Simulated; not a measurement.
The numbers come from plane-wave PAW DFT: PBE, collinear spin, 420 eV, 4×4×4 (shifted by 0.5, 0.5, 0.5 steps) k points, fermi-dirac occupations (width 0.1 eV). Nothing was relaxed.

Computed maps in the lattice plane spanned by b (left to right, 6.20 Å, 19 points from zero) and c (bottom to top, 5.65 Å, 17 points from zero), 105° apart, at height 0.612 along a. The fields are smooth PAW ones with compensation charges, not the true ones near nuclei.

Valence density. Digits on a logarithmic scale: 0 up to 0.03 e/Å³, each further digit a factor of 1.6, 9 from 1.3 e/Å³ up:
```
4444333333446999965
5555543333458999975
6776544344569999976
7677654445679999867
7677654556778987667
7776555567787766667
7766555676687777666
6666555677788999866
5565555667789999965
5555444556689999855
4454433445589999654
4443322234569996544
4433221223455655444
4322111123344444544
3321111123344445554
3322111223344455554
3332222223344577754
```

ELF. Ten even steps from '0' (0.01) to '9' (0.98):
```
4565421112221245312
7777642112211699413
8657752123312899326
5016742245632574147
1027643467763211267
4477534674266333466
7764235750056311246
6521126740273233125
3211135766743896213
2111134677525997113
2111223455215883113
3221112233112221133
3211101122211001344
3210000012222224555
3110000012333334454
2110000011343221233
2332210012332111112
```

Task: The cell is SrCo$_{2}$B$_{2}$. Which atoms lie within 0.2 Å of this plane, and where (fractions of b and c)?

Result: Co at (0.72, 0.42), Co at (0.74, 0.84), B at (0.04, 0.70), B at (0.51, 0.59). The whole cell:
```
CELL_PARAMETERS angstrom
0.00017 4.76257 3.03435
5.40674 0.00047 3.03392
0.00029 4.76215 -3.03370
ATOMIC_POSITIONS crystal
Co 0.61233 0.71718 0.41821
Co 0.39062 0.21052 0.57849
Co 0.62950 0.74201 0.83600
Co 0.92895 0.21850 0.60802
Sr 0.99672 0.97482 0.99581
Sr 0.23418 0.51233 0.20989
B 0.35428 0.97769 0.29319
B 0.64818 0.04213 0.70097
B 0.91377 0.48035 0.91522
B 0.59447 0.50964 0.58770
```

The state carries no moments; the state need not be the lowest.

Origin: a cell with some sites substituted, so it need not be a known compound. Caveats: the k mesh is coarse if the cell is a metal; atoms or cell far from equilibrium.

Run time: the run behind this (10 atoms in its input) took 2.5 min of wall time on 2 threads (processor not recorded). The program was a development build.
